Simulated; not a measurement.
# Thickness series of a Mg/GaN/TaN junction, part 4 of 6

Aim: the conductance of Mg/GaN/TaN junctions as the barrier thickens. The lower electrode is Mg hcp(0001), the upper one TaN rock salt(111); the barrier is GaN wurtzite(0001) (whole bilayers). In the first transport cell, after relaxation, the nearest pair of electrode and barrier is Mg–N at 2.45 Å, at a slant, at the lower face and Ta–Ga at 2.92 Å, at a slant, at the upper one. All share a net of side 3.19 Å, which strains the lower electrode by +0.0 %, the upper one by +2.1 % and the barrier by -0.9 %, against typed lattice constants near PBE's. The first steps treat the bulk electrodes alone.

PBE DFT, plane waves, PAW files (the session's first sound run).

So far, transmission at the Fermi level (a spin, zone mean): step 5 (T(E) of the junction) 0.0155. Also channels of the lower lead: step 5 0.840.

**6. Conductance on a fine mesh, atomic planes in the barrier 4, gap between the electrodes 7.36 Å**

Level of this step: PBE DFT, plane waves, PAW files; ballistic transmission by layer matching between semi-infinite leads.

System of this step: Mg/GaN/TaN. The cell holds 30 atoms: 11 Mg, 9 N, 2 Ga and 8 Ta. Its edges and angles: a = 3.190 Å, b = 3.190 Å, c = 64.498 Å, α = 90.0°, β = 90.0°, γ = 120.0°. Regions: left electrode, 11 atoms (11 Mg); barrier, 4 atoms (2 N and 2 Ga); right electrode, 15 atoms (8 Ta and 7 N). Vacuum lies along c.

The conductance needs T(E) within ten thermal energies of the Fermi level, on steps under 1.5 kT, and a finer mesh (30×30), since the current can rest on few wavevectors.

The input, input.yaml:

```yaml
crystal:
  lattice:
    - [3.19, 0.0, 0.0]
    - [-1.595, 2.7626210381, 0.0]
    - [0.0, 0.0, 64.4983026015]
  atoms:
    - { symbol: Mg, position: [0.0, 0.0, 0.1085299879] }
    - { symbol: Mg, position: [0.33333333, 0.66666667, 0.1486050033] }
    - { symbol: Mg, position: [0.0, 0.0, 0.1886800187] }
    - { symbol: Mg, position: [0.33333333, 0.66666667, 0.2287550341] }
    - { symbol: Mg, position: [0.0, 0.0, 0.2688300494] }
    - { symbol: Mg, position: [0.33333333, 0.66666667, 0.3089050648] }
    - { symbol: Mg, position: [0.0, 0.0, 0.3489800802] }
    - { symbol: Mg, position: [0.33333333, 0.66666667, 0.3890550956] }
    - { symbol: Mg, position: [0.0, 0.0, 0.429130111] }
    - { symbol: Mg, position: [0.33333333, 0.66666667, 0.4692051264] }
    - { symbol: Mg, position: [0.0, 0.0, 0.5081911489] }
    - { symbol: "N", position: [0.33333333, 0.66666667, 0.5331340409] }
    - { symbol: Ga, position: [0.66666667, 0.33333333, 0.5454317766] }
    - { symbol: "N", position: [0.66666667, 0.33333333, 0.5755975775] }
    - { symbol: Ga, position: [0.33333333, 0.66666667, 0.5872095579] }
    - { symbol: Ta, position: [0.66666667, 0.33333333, 0.6222895676] }
    - { symbol: "N", position: [0.0, 0.0, 0.6413034009] }
    - { symbol: Ta, position: [0.33333333, 0.66666667, 0.6605469863] }
    - { symbol: "N", position: [0.66666667, 0.33333333, 0.6797905718] }
    - { symbol: Ta, position: [0.0, 0.0, 0.6990341573] }
    - { symbol: "N", position: [0.33333333, 0.66666667, 0.7182777428] }
    - { symbol: Ta, position: [0.66666667, 0.33333333, 0.7375213283] }
    - { symbol: "N", position: [0.0, 0.0, 0.7567649137] }
    - { symbol: Ta, position: [0.33333333, 0.66666667, 0.7760084992] }
    - { symbol: "N", position: [0.66666667, 0.33333333, 0.7952520847] }
    - { symbol: Ta, position: [0.0, 0.0, 0.8144956702] }
    - { symbol: "N", position: [0.33333333, 0.66666667, 0.8337392557] }
    - { symbol: Ta, position: [0.66666667, 0.33333333, 0.8529828412] }
    - { symbol: "N", position: [0.0, 0.0, 0.8722264266] }
    - { symbol: Ta, position: [0.33333333, 0.66666667, 0.8914700121] }
kpoints:
  mp_grid: { grid: [12, 12, 1] }
scf:
  occupations: { method: fermi_dirac, width: 0.1 }
  max_iter: 150
hamiltonian:
  xc: pbe
output:
  transmission:
    kmesh: [30, 30]
    e_range: [-0.26, 0.27]
    de: 0.0375
    leads: [[4, 6], [22, 24]]
```

On the command line:

```console
$ dft run input.yaml --threads 4 --pin off --max-ram 12288MiB --backend cpu --events-out ev --progress --plain --runs-dir out
```

Numbers of over 12 decimals in the logs are rounded to 6 here.

The log of the run:

```text
[...]
Crystal: 30 atoms, lattice volume = 568.408 Å³
Basis set: ecut = 420 eV, 11243 PW (Γ)
Bands: 173, of which v1, the nominal top of the filled ones, is band 143 counted from 1 (142 counted from 0)
Symmetry: 6 space group operations
[...]
k-points: 19 of 144 (time reversal used)
[...]
SCF iter   1: F=—  HF=-111654.500225 eV  |F-HF|=—  |Δ(HF+E_count)|=         —  Δρ=1.63e-2  dr2=6.73e2  ethr=1.77e-3  ⟨swp⟩=10.3  Hψ=16499  notcnv=0  defer=1
[...]
SCF iter   9: F=-111652.867539 eV  HF=-111652.867539 eV  |F-HF|=2.96e-8  |Δ(HF+E_count)|=   9.72e-9  Δρ=1.39e-6  dr2=3.23e-8  ethr=3.51e-11  ⟨swp⟩=15.1  Hψ=12913  notcnv=0
SCF 1 converged in 9 iterations: F = -111652.867539 eV  dr2 = 3.23e-8
[...]
transmission: 479 of 4732 steps passed
transmission: 947 of 4732 steps passed
[...]
transmission: 4732 of 4732 steps passed
SCF converged after 9 iterations
Free energy (F): -111652.867539 eV
[...]
Internal energy: -111652.433997 eV  (E = F + TS)
E sigma→0 (E₀):  -111652.650768 eV
Entropy (-TS):   -0.433542 eV (-14.451 meV/atom)
Fermi energy:    8.992962 eV
[...]
--- Band table (eV; the first three rows and the last of 19) ---
  k-point 0: bands = [... 139 lower, 7.5705, 7.6966, 7.7750, 7.7750, 7.8424, 8.1444, 8.4072, 8.5071, ... 26 higher]
  k-point 1: bands = [... 139 lower, 7.5345, 7.8019, 7.8939, 7.9673, 8.0733, 8.3044, 8.4166, 8.5852, ... 26 higher]
  k-point 2: bands = [... 139 lower, 7.8967, 7.9741, 8.1992, 8.3290, 8.4668, 8.6137, 8.7670, 8.9311, ... 26 higher]
  k-point 18: bands = [... 139 lower, 8.7771, 8.8592, 8.9009, 8.9793, 9.0154, 9.0298, 9.1119, 9.2284, ... 26 higher]
--- Transmission ---
  basis      : 85 plane waves across, 52 finite elements along
  points     : 91, standing for a mesh of 30 x 30
  filling    : by the input's occupations and mesh, since the crystals that have channels conduct as metals do. If one of these is a semiconductor, that mesh has misplaced its level
[...]
filled         : 37.8 meV under the level at which it is neutral
    channels       : 8.877778e-1 a spin
    conductance    : 7.6637e14 S/m² at 300 K; may be off by some 0.0 % by where its bands' edges are placed, 7.3 % from the k-mesh, 1.8 % from the distance to neutral
    slowest decay  : 0.0157 /Å at (0.3000, 0.0000)
[...]
filled         : 7.6 meV over the level at which it is neutral
    channels       : 1.866667e0 a spin
[...]
junction   : crystal 0 to crystal 1, 19.33 to 47.46 Å
    transmission   : 1.284292e-1 a spin
    conductance    : 1.1311e14 S/m² at 300 K (1.1795e14 on every other point, 1.1357e14 on every other energy)
    error estimate : 0.4 % from the energy spacing and 0.7 % from band edges of the leads and from resonances (wavevectors taken as independent; lower de), 8.5 % from the k-mesh, 22.2 % from the steps of its leads' Hamiltonians or their offsets (lay more layers), 10.9 % from the distance to neutral
    resistance     : 7.8800e-3 Ω µm² beyond half of each lead's own
```

It took 3.1 min on 4 threads of Arm Neoverse V2, shared host; peak memory 2.8 GiB; 11 min of CPU time.

Numbers from this step:

- free energy: -111652.8675 eV
- Fermi energy: 8.993 eV
- transmission at the Fermi level (a spin, zone mean): 0.1284
- channels of the lower lead: 0.8878
- channels of the upper lead: 1.867
- potential step in the lower lead: 24.1 meV
- ballistic conductance of the lower lead: 7.66e14 S/m²
- potential step in the upper lead: 31 meV
- ballistic conductance of the upper lead: 1.63e15 S/m²
- junction conductance: 1.13e14 S/m²
- error estimates by source, in the log's order: 0.4, 0.7, 8.5, 22.2, 10.9 %
- resistance-area product beyond the leads: 0.00788 Ω um²

One spin. Transmission, zone mean against energy, zero at the Fermi level:

| energy (eV) | transmission, zone mean |
| --- | --- |
| -0.260 | 0.0955 |
| -0.223 | 0.106 |
| -0.185 | 0.0989 |
| -0.147 | 0.106 |
| -0.110 | 0.103 |
| -0.072 | 0.108 |
| -0.035 | 0.114 |
| 0.003 | 0.128 |
| 0.040 | 0.143 |
| 0.077 | 0.156 |
| 0.115 | 0.178 |
| 0.152 | 0.205 |
| 0.190 | 0.223 |
| 0.228 | 0.229 |
| 0.265 | 0.229 |

One spin. Open channels, zone mean against energy, zero at the Fermi level:

| energy (eV) | lower lead | upper lead |
| --- | --- | --- |
| -0.260 | 0.854 | 1.89 |
| -0.223 | 0.854 | 1.85 |
| -0.185 | 0.881 | 1.83 |
| -0.147 | 0.854 | 1.78 |
| -0.110 | 0.841 | 1.81 |
| -0.072 | 0.854 | 1.82 |
| -0.035 | 0.808 | 1.79 |
| 0.003 | 0.888 | 1.87 |
| 0.040 | 0.888 | 1.88 |
| 0.077 | 0.914 | 1.89 |
| 0.115 | 0.894 | 1.86 |
| 0.152 | 0.948 | 1.90 |
| 0.190 | 0.974 | 1.94 |
| 0.228 | 0.983 | 1.90 |
| 0.265 | 0.983 | 1.92 |

Transmission over k1 and k2. At 0.0025 eV from the Fermi level.

Values, 12 rows by 16 columns, each cell a mean:
```
0.251 0.191 0.024 0.008 0.008 0.006 0.015 0.117 0.219 0.213 0.167 0.025 0.032 0.014 0.096 0.184
0.058 0.014 0.051 0.032 0.009 0.002 0.010 0.035 0.048 0.059 0.047 0.007 0.006 0.029 0.007 0.040
0.021 0.005 0.021 0.021 0.146 0.169 0.180 0.197 0.066 0.020 0.006 0.019 0.039 0.022 0.015 0.040
0.015 0.003 0.003 0.067 0.318 0.315 0.382 0.325 0.287 0.209 0.011 0.003 0.013 0.007 0.041 0.037
0.110 0.010 0.013 0.050 0.417 0.329 0.408 0.497 0.405 0.387 0.301 0.066 0.012 0.010 0.146 0.192
0.254 0.095 0.049 0.059 0.283 0.299 0.452 0.701 0.715 0.493 0.324 0.284 0.068 0.043 0.067 0.259
0.225 0.205 0.040 0.025 0.117 0.311 0.364 0.499 0.664 0.588 0.374 0.352 0.260 0.020 0.026 0.120
0.086 0.183 0.031 0.007 0.005 0.041 0.293 0.343 0.346 0.378 0.313 0.376 0.222 0.002 0.007 0.008
0.028 0.007 0.000 0.027 0.016 0.004 0.014 0.192 0.260 0.391 0.379 0.306 0.210 0.004 0.006 0.010
0.021 0.022 0.026 0.032 0.022 0.008 0.011 0.030 0.053 0.058 0.030 0.056 0.024 0.040 0.019 0.010
0.137 0.077 0.009 0.023 0.002 0.072 0.133 0.112 0.066 0.016 0.007 0.004 0.011 0.025 0.028 0.122
0.228 0.208 0.030 0.030 0.028 0.038 0.174 0.231 0.238 0.165 0.020 0.015 0.018 0.010 0.135 0.256
```
Columns: k1 (b1) from -0.5 to 0.467; rows upwards: k2 (b2) from -0.5 to 0.467.

G = 1.1e14 S/m² (1/G = 0.00884 Ω µm²). The largest error estimate is 22 %, from the leads' potential steps. In the worse lead the potential repeats within 31 meV, which the program flags as too much for a lead, so G carries that doubt. By hand, Landauer's formula with T at one energy: G = (e²/h) ΣT / A = 3.874e-5 S × 0.257 / 8.813 Å² = 1.1e14 S/m², with T summed over both spins. The printed value averages T over the Fermi window and is 1.0 times this.

**7. Conductance on a fine mesh, 34 atoms**

System of this step: Mg/GaN/TaN. The cell holds 34 atoms: 11 Mg, 11 N, 4 Ga and 8 Ta. Its edges and angles: a = 3.190 Å, b = 3.190 Å, c = 69.775 Å, α = 90.0°, β = 90.0°, γ = 120.0°. Regions: left electrode, 11 atoms (11 Mg); barrier, 8 atoms (4 N and 4 Ga); right electrode, 15 atoms (8 Ta and 7 N). Vacuum lies along c.

Barrier layers are added or taken out in the middle, and the relaxed faces stay.

The input, input.yaml:

```yaml
crystal:
  lattice:
    - [3.19, 0.0, 0.0]
    - [-1.595, 2.7626210381, 0.0]
    - [0.0, 0.0, 69.7747590121]
  atoms:
    - { symbol: Mg, position: [0.0, 0.0, 0.1003228116] }
    - { symbol: Mg, position: [0.33333333, 0.66666667, 0.1373673031] }
    - { symbol: Mg, position: [0.0, 0.0, 0.1744117946] }
    - { symbol: Mg, position: [0.33333333, 0.66666667, 0.2114562862] }
    - { symbol: Mg, position: [0.0, 0.0, 0.2485007777] }
    - { symbol: Mg, position: [0.33333333, 0.66666667, 0.2855452692] }
    - { symbol: Mg, position: [0.0, 0.0, 0.3225897607] }
    - { symbol: Mg, position: [0.33333333, 0.66666667, 0.3596342523] }
    - { symbol: Mg, position: [0.0, 0.0, 0.3966787438] }
    - { symbol: Mg, position: [0.33333333, 0.66666667, 0.4337232353] }
    - { symbol: Mg, position: [0.0, 0.0, 0.4697610851] }
    - { symbol: "N", position: [0.33333333, 0.66666667, 0.4928177637] }
    - { symbol: Ga, position: [0.66666667, 0.33333333, 0.5041855289] }
    - { symbol: "N", position: [0.66666667, 0.33333333, 0.5320701534] }
    - { symbol: Ga, position: [0.33333333, 0.66666667, 0.5419079375] }
    - { symbol: "N", position: [0.33333333, 0.66666667, 0.5698705255] }
    - { symbol: Ga, position: [0.66666667, 0.33333333, 0.5797115591] }
    - { symbol: "N", position: [0.66666667, 0.33333333, 0.6076914308] }
    - { symbol: Ga, position: [0.33333333, 0.66666667, 0.6184252984] }
    - { symbol: Ta, position: [0.66666667, 0.33333333, 0.650852513] }
    - { symbol: "N", position: [0.0, 0.0, 0.6684284959] }
    - { symbol: Ta, position: [0.33333333, 0.66666667, 0.6862168569] }
    - { symbol: "N", position: [0.66666667, 0.33333333, 0.7040052178] }
    - { symbol: Ta, position: [0.0, 0.0, 0.7217935788] }
    - { symbol: "N", position: [0.33333333, 0.66666667, 0.7395819398] }
    - { symbol: Ta, position: [0.66666667, 0.33333333, 0.7573703007] }
    - { symbol: "N", position: [0.0, 0.0, 0.7751586617] }
    - { symbol: Ta, position: [0.33333333, 0.66666667, 0.7929470227] }
    - { symbol: "N", position: [0.66666667, 0.33333333, 0.8107353836] }
    - { symbol: Ta, position: [0.0, 0.0, 0.8285237446] }
    - { symbol: "N", position: [0.33333333, 0.66666667, 0.8463121055] }
    - { symbol: Ta, position: [0.66666667, 0.33333333, 0.8641004665] }
    - { symbol: "N", position: [0.0, 0.0, 0.8818888275] }
    - { symbol: Ta, position: [0.33333333, 0.66666667, 0.8996771884] }
kpoints:
  mp_grid: { grid: [12, 12, 1] }
scf:
  occupations: { method: fermi_dirac, width: 0.1 }
  max_iter: 150
hamiltonian:
  xc: pbe
output:
  transmission:
    kmesh: [30, 30]
    e_range: [-0.26, 0.27]
    de: 0.0375
    leads: [[4, 6], [26, 28]]
```

The log of the run:

```text
[...]
Crystal: 34 atoms, lattice volume = 614.908 Å³
Basis set: ecut = 420 eV, 12161 PW (Γ)
Bands: 195, of which v1, the nominal top of the filled ones, is band 161 counted from 1 (160 counted from 0)
Symmetry: 6 space group operations
[...]
k-points: 19 of 144 (time reversal used)
[...]
SCF iter   1: F=—  HF=-119990.940217 eV  |F-HF|=—  |Δ(HF+E_count)|=         —  Δρ=1.83e-2  dr2=1.18e3  ethr=1.77e-3  ⟨swp⟩=9.9  Hψ=18525  notcnv=0  defer=17
[...]
SCF iter  10: F=-119988.642090 eV  HF=-119988.642090 eV  |F-HF|=5.73e-8  |Δ(HF+E_count)|=  9.90e-10  Δρ=1.32e-6  dr2=6.80e-8  ethr=3.12e-11  ⟨swp⟩=3.0  Hψ=6743  notcnv=0
SCF 1 converged in 10 iterations: F = -119988.642090 eV  dr2 = 6.80e-8
[...]
transmission: 533 of 5278 steps passed
transmission: 1063 of 5278 steps passed
[...]
transmission: 5278 of 5278 steps passed
SCF converged after 10 iterations
Free energy (F): -119988.642090 eV
[...]
Internal energy: -119988.208175 eV  (E = F + TS)
E sigma→0 (E₀):  -119988.425132 eV
Entropy (-TS):   -0.433916 eV (-12.762 meV/atom)
Fermi energy:    9.189926 eV
[...]
--- Band table (eV; the first three rows and the last of 19) ---
  k-point 0: bands = [... 157 lower, 7.7672, 7.8967, 7.9697, 7.9697, 8.0439, 8.3447, 8.4822, 8.7011, ... 30 higher]
  k-point 1: bands = [... 157 lower, 7.7110, 8.0071, 8.1017, 8.1622, 8.2829, 8.5017, 8.6242, 8.6857, ... 30 higher]
  k-point 2: bands = [... 157 lower, 8.0829, 8.1691, 8.3975, 8.5495, 8.6611, 8.8235, 8.9724, 9.0727, ... 30 higher]
  k-point 18: bands = [... 157 lower, 8.9726, 9.0583, 9.0941, 9.1737, 9.2189, 9.2213, 9.3074, 9.4284, ... 30 higher]
--- Transmission ---
  basis      : 85 plane waves across, 58 finite elements along
  points     : 91, standing for a mesh of 30 x 30
[...]
filled         : 38.1 meV under the level at which it is neutral
    channels       : 8.877778e-1 a spin
[...]
slowest decay  : 0.0156 /Å at (0.3000, 0.0000)
[...]
filled         : 7.7 meV over the level at which it is neutral
    channels       : 1.866667e0 a spin
[...]
junction   : crystal 0 to crystal 1, 19.33 to 52.74 Å
    transmission   : 1.599426e-2 a spin
[...]
resistance     : 7.0053e-2 Ω µm² beyond half of each lead's own
```

Elapsed: 3.4 min, on 4 threads; peak memory 3.4 GiB; 13 min of CPU time.

This step gave:

- free energy: -119988.6421 eV
- Fermi energy: 9.190 eV
- transmission at the Fermi level (a spin, zone mean): 0.01599
- potential step in the lower lead: 24.3 meV
- potential step in the upper lead: 30.4 meV
- junction conductance: 1.41e13 S/m²
- error estimates by source, in the log's order: 0.1, 0.1, 8.6, 7.9, 4.5 %
- resistance-area product beyond the leads: 0.07005 Ω um²

One spin. Transmission, zone mean against energy, zero at the Fermi level:

| energy (eV) | transmission, zone mean |
| --- | --- |
| -0.260 | 0.0124 |
| -0.223 | 0.0129 |
| -0.185 | 0.0133 |
| -0.147 | 0.0137 |
| -0.110 | 0.0143 |
| -0.072 | 0.0148 |
| -0.035 | 0.0154 |
| 0.003 | 0.0160 |
| 0.040 | 0.0168 |
| 0.077 | 0.0174 |
| 0.115 | 0.0184 |
| 0.152 | 0.0209 |
| 0.190 | 0.0203 |
| 0.228 | 0.0220 |
| 0.265 | 0.0217 |

One spin. Open channels, zone mean against energy, zero at the Fermi level:

(Unchanged from step 6.)

Transmission over k1 and k2. At 0.0025 eV from the Fermi level; zeros and values more than six decades under the largest are shown at that floor.

log10 of the mean of each cell; the least values stand at a floor. Values, 12 rows by 16 columns:
```
-2.6 -2.8 -2.7 -2.9 -3.4 -3.3 -2.9 -2.6 -2.6 -2.7 -2.8 -3.5 -3.6 -3.8 -3.0 -2.7
-3.5 -2.5 -2.0 -2.5 -3.1 -3.6 -2.9 -2.3 -2.1 -2.6 -3.2 -4.1 -4.0 -3.3 -3.9 -3.4
-4.0 -3.0 -2.8 -3.6 -3.5 -3.0 -2.7 -3.1 -3.3 -2.9 -3.0 -3.7 -3.5 -3.5 -3.6 -3.5
-4.0 -3.3 -3.6 -4.3 -2.6 -2.0 -1.7 -1.8 -2.2 -2.8 -3.8 -3.5 -3.5 -4.2 -3.3 -3.4
-3.1 -2.7 -2.9 -4.2 -2.1 -1.5 -1.0 -0.7 -1.0 -1.5 -2.2 -3.5 -2.8 -2.7 -3.0 -2.7
-2.5 -2.6 -2.2 -3.0 -2.5 -1.6 -0.9 -0.4 -0.4 -0.7 -1.5 -2.4 -3.3 -2.2 -2.5 -2.5
-2.6 -2.7 -2.4 -2.6 -3.3 -2.2 -1.4 -0.7 -0.5 -0.6 -1.1 -1.9 -2.9 -2.9 -2.3 -2.9
-3.2 -2.7 -3.3 -3.0 -3.1 -3.5 -2.2 -1.7 -1.2 -1.1 -1.4 -1.9 -2.7 -3.9 -2.9 -3.1
-4.1 -4.2 -6.4 -3.8 -3.7 -3.4 -3.2 -3.2 -2.5 -2.0 -2.1 -2.5 -3.4 -3.6 -3.1 -3.5
-4.1 -3.6 -3.4 -3.3 -3.9 -3.6 -2.7 -2.4 -2.6 -3.5 -4.7 -4.3 -3.4 -2.4 -2.4 -3.0
-3.0 -3.0 -3.9 -3.5 -4.5 -3.1 -3.0 -2.6 -2.2 -2.5 -2.9 -3.4 -2.8 -2.3 -2.3 -3.1
-2.5 -2.7 -3.6 -3.8 -3.9 -3.4 -2.8 -2.5 -2.5 -2.8 -3.4 -3.7 -3.7 -3.3 -3.1 -2.5
```
Columns: k1 (b1) from -0.5 to 0.467; rows upwards: k2 (b2) from -0.5 to 0.467.

G = 1.4e13 S/m² (1/G = 0.0710 Ω µm²), 0.12 times the step before of this kind. The largest error estimate is 8.6 %, from the mesh across the current. In the worse lead the potential repeats within 30 meV, which the program flags as too much for a lead, so G carries that doubt.

(Part 4 of 6 ends here.)

[Logs are printed without paths, hosts, clocks, repeated set-up lines and the standing remarks that a program may print on its own settings, such as how far it seeks lower states.]

[Hosts, paths, dates, database ids (printed as entryN), source tags and the programs' standing remarks are cut or masked in the printed files.]
